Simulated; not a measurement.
# Is this DyZn structure a true minimum?

The structure comes from a generated guess, relaxed at this level; another structure or a mixture of phases may lie lower.

These are results of an electronic-structure code, DFT PBE, scalar-relativistic, plane waves, PAW, and for the lanthanide a 4f-in-core norm-conserving potential, not measurements. Plane waves to 630 eV, a k mesh through Γ of 12×12×12 on the computed 2-atom cell and Gaussian smearing (0.10 eV); no spin polarisation.

The cell below (2 atoms, space group Pm-3m (No. 221)) is relaxed within its symmetry.

```
Dy Zn
1.0
     3.55624    0.00000    0.00000
     0.00000    3.55624    0.00000
     0.00000    0.00000    3.55624
Dy Zn
1 1
Direct
  0.50000 0.50000 0.50000
  0.00000 0.00000 0.00000
```

For the test a repeat of it with 8 atoms (edges 3.56, 7.11, 7.11 Å) was strained at random (σ = 1.5 % a component), the atoms were moved at random (σ = 0.05 Å), and all was relaxed again on a coarse 6×4×4 mesh (in the run’s order of axes) with 0.20 eV smearing, with no symmetry imposed.

Question: Is the structure stable against such a distortion?

Answer: It returns, within 1 meV/atom of the unmoved cell on that mesh and with the same symmetry when read at 0.1 Å (Cmmm at 0.01 Å, so small strains and shifts remain). No instability shows in this cell; modes of other wave vectors, which need another repeat, aren't tested.

The lanthanide is trivalent by construction, without f bands, f moments or other valences.

Wall times, where recorded: PBE single point (8 atoms), 42 s; PBE cell relaxation (2 runs, 2 to 8 atoms), 28 s to 10 min each. They ran on one thread of Arm Neoverse V1. Launch command: `dft run input.yaml --threads 1 --pin off --max-ram 2816MiB --backend cpu --events-out ev --progress --plain --runs-dir out`. The times give a sense of scale, and aren't a controlled comparison. The hosts were shared, and the program was a development build.
